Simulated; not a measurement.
**Co started on an In site in bixbyite In2O3, 80 atoms, charge −1**

All numbers below come from DFT, PBEsol, PAW, plane waves.

Command:

```sh
dft run in.yaml --threads 8 --pin off --max-ram 118750MiB --runs-dir r --events-out ev --progress --plain --backend cuda --devices 0, --max-vram 170GiB
```

The input less its lattice and atoms (starting moments on atoms near the defect: 1 μB in all):

```yaml
crystal:
  symmetry: { detect: false }
kpoints:
  mp_grid: { grid: [1, 1, 1], shift: [0.25, 0.25, 0.25] }
hamiltonian:
  xc: pbesol
total_charge: -1
magnetization:
  spin_polarized: true
scf:
  occupations: { method: fermi_dirac, width: 0.01 }
relax:
  f_tol: 0.03
  max_steps: 80
  escape_saddle: false
  adjacent_minimum: "off"
output:
  forces: true
  eigenvalues: true
  populations: true
  charged_corrections: { epsilon: 9 }
```

Start:

```xyz
80
Lattice="10.1614 0.0000 0.0000 0.0000 10.1614 0.0000 0.0000 0.0000 10.1614" Properties=species:S:1:pos:R:3 pbc="T T T"
Co    2.5161    2.5146    2.5601
In    4.7244   10.1584    2.5335
In    0.3442    0.0073    7.5884
In    2.5352    4.7831   10.1418
In    7.6038    0.3698    0.0172
In    0.0134    2.5018    4.7510
In   10.1521    7.6127    0.3441
In    0.3406    5.0664    2.5389
In    2.5064    0.3613    5.0806
In    5.0828    2.5542    0.3614
In    5.4380    5.0980    2.5546
In    7.6295    5.4119    0.0041
In    2.5485    9.8083   10.1564
In    5.0749    2.5502    5.4218
In    5.4121   10.1428    7.6027
In    9.7953    0.0223    2.5660
In    7.5862    2.5264    2.5385
In    7.6051    4.7474    5.0742
In    2.4945    5.4057    5.0597
In    0.0051    7.6186    5.4130
In    0.0085    2.5518    9.8138
In    2.5638    7.6061    2.5542
In    5.0657    7.6287    4.7358
In    2.5601    2.5079    7.6351
In    4.7235    5.1007    7.6592
In    7.6293    7.6422    7.6480
In    2.5260    7.5825    7.5901
In    7.6110    7.6320    2.5523
In    7.5881    2.5422    7.6461
In    9.8060    5.0525    7.6055
In    7.6351    9.8179    5.0886
In    5.0880    7.6319    9.7824
O     3.9488    1.5517    3.8781
O     6.2223    3.5358    3.9221
O     1.0981    1.5754    6.2901
O     3.8752    3.9401    1.5753
O     3.8826    6.2129    3.5385
O     6.2926    1.1080    1.5739
O     1.5557    3.8453    3.9726
O     3.5047    3.8961    6.2282
O     1.5795    6.2636    1.1185
O     1.1329    3.4987    1.2034
O     1.2093    1.1201    3.5011
O     3.5250    1.1830    1.1687
O     6.1844    6.6303    1.1870
O     3.9500    8.5599    1.2131
O     8.6029    8.9650    1.1215
O     6.6529    3.8725    1.0748
O     8.9613    1.0811    8.5977
O     6.6394    1.2260    6.1892
O     8.5719    1.2338    3.9609
O     3.8665    1.1067    6.6808
O     9.0480    3.5204    6.2767
O     9.0322    1.5678    1.2307
O     8.9686    3.9614    3.5090
O     8.9896    6.2176    1.5881
O     1.0911    8.6080    8.9651
O     1.1860    6.1915    6.6418
O     1.1969    3.9629    8.5613
O     1.1250    6.6659    3.8853
O     6.2814    9.0378    3.5331
O     1.1846    9.0250    1.5699
O     3.5355    8.9594    3.9705
O     1.5563    8.9373    6.1751
O     3.4781    6.2833    9.0600
O     3.9411    3.4991    8.9944
O     6.1740    1.5801    8.9416
O     1.5835    1.1985    9.1037
O     9.0021    6.6365    8.9387
O     8.9483    9.0166    6.7026
O     6.6415    8.9374    9.0577
O     6.1854    8.5721    6.2878
O     3.9763    6.6697    6.2762
O     9.0523    8.5855    3.8861
O     6.2718    6.1830    8.6425
O     6.2841    3.9704    6.6331
O     3.8828    9.0351    8.5864
O     8.6133    6.2827    6.1985
O     6.6602    6.2900    3.9891
O     8.6068    3.8755    9.0539
```

Steps:

| step | energy less the first (eV) | largest force component (eV/Å) |
| --- | --- | --- |
| start | 0.000 | 1.434 |
| 1 | -0.537 | 0.327 |
| 2 | -0.661 | 0.046 |
| 3 | -0.662 | 0.010 |

End:

```
Co In O
1.0
    10.16144    0.00000    0.00000
     0.00000   10.16144    0.00000
     0.00000    0.00000   10.16144
Co In O
1 31 48
Direct
  0.24955 0.24972 0.25050
  0.46186 0.00382 0.25242
  0.03400 0.00021 0.75010
  0.25149 0.46203 0.00456
  0.74914 0.03415 0.00102
  0.00369 0.25160 0.46280
  0.00009 0.74930 0.03493
  0.03732 0.49564 0.24858
  0.24772 0.03742 0.49648
  0.49550 0.24787 0.03827
  0.53118 0.49758 0.24991
  0.74990 0.53316 0.00122
  0.25018 0.96815 0.00267
  0.49743 0.24915 0.53208
  0.53303 0.00044 0.75083
  0.96804 0.00189 0.25109
  0.74963 0.24974 0.25050
  0.75003 0.46529 0.50001
  0.24901 0.53130 0.49833
  0.00030 0.75000 0.53393
  0.00175 0.25035 0.96890
  0.24960 0.74972 0.25051
  0.49910 0.75016 0.46611
  0.24960 0.24973 0.75053
  0.46518 0.49924 0.75092
  0.74960 0.74971 0.75050
  0.24958 0.74971 0.75052
  0.74960 0.74973 0.25052
  0.74955 0.24974 0.75052
  0.96614 0.49899 0.75018
  0.74927 0.96629 0.49980
  0.49889 0.74941 0.96707
  0.38520 0.15817 0.38065
  0.61029 0.34512 0.38286
  0.10901 0.15518 0.61836
  0.37967 0.38539 0.15896
  0.38196 0.61040 0.34593
  0.61743 0.10917 0.15602
  0.15805 0.37979 0.38611
  0.34500 0.38210 0.61117
  0.15507 0.61755 0.10994
  0.11397 0.34128 0.12038
  0.11952 0.11408 0.34212
  0.34114 0.11965 0.11493
  0.60952 0.65371 0.11847
  0.38976 0.84557 0.11890
  0.84551 0.88229 0.11090
  0.65377 0.38133 0.11034
  0.88211 0.11010 0.84644
  0.65356 0.11770 0.61044
  0.84544 0.11812 0.39066
  0.38118 0.10957 0.65471
  0.89016 0.34497 0.61727
  0.88893 0.15433 0.11814
  0.88179 0.39031 0.34503
  0.88282 0.60916 0.15523
  0.10997 0.84565 0.88304
  0.11754 0.60965 0.65447
  0.11799 0.38992 0.84633
  0.10944 0.65385 0.38210
  0.61636 0.89029 0.34577
  0.11725 0.88905 0.15512
  0.34412 0.88189 0.39108
  0.15431 0.88294 0.60993
  0.34486 0.61650 0.89108
  0.39018 0.34425 0.88267
  0.60900 0.15444 0.88377
  0.15418 0.11738 0.88986
  0.88979 0.65419 0.88244
  0.88155 0.88992 0.65498
  0.65408 0.88166 0.89074
  0.60939 0.84528 0.61858
  0.38923 0.65380 0.61799
  0.88968 0.84575 0.38257
  0.61763 0.60948 0.84606
  0.61705 0.38939 0.65456
  0.38166 0.88978 0.84654
  0.84515 0.61775 0.61026
  0.65368 0.61718 0.39014
  0.84561 0.38178 0.89056
```

Self-consistency was reached.

Time: 15 s of wall time on one NVIDIA GB200 with 8 processor threads, on a host shared with other runs; peak host memory 2.1 GiB.

Question: How much energy did the relaxation gain, and which atom moved most?

Answer: 0.66 eV in 3 steps, from a start with small random displacements; atom 4 (In) moved 0.11 Å, the median atom 0.03 Å (drift of the whole cell removed).

The moment started at 1 μB and ended at 3.1 μB; no other spin state is shown. The one k point has no symmetry partners, which can distort the end along one axis.
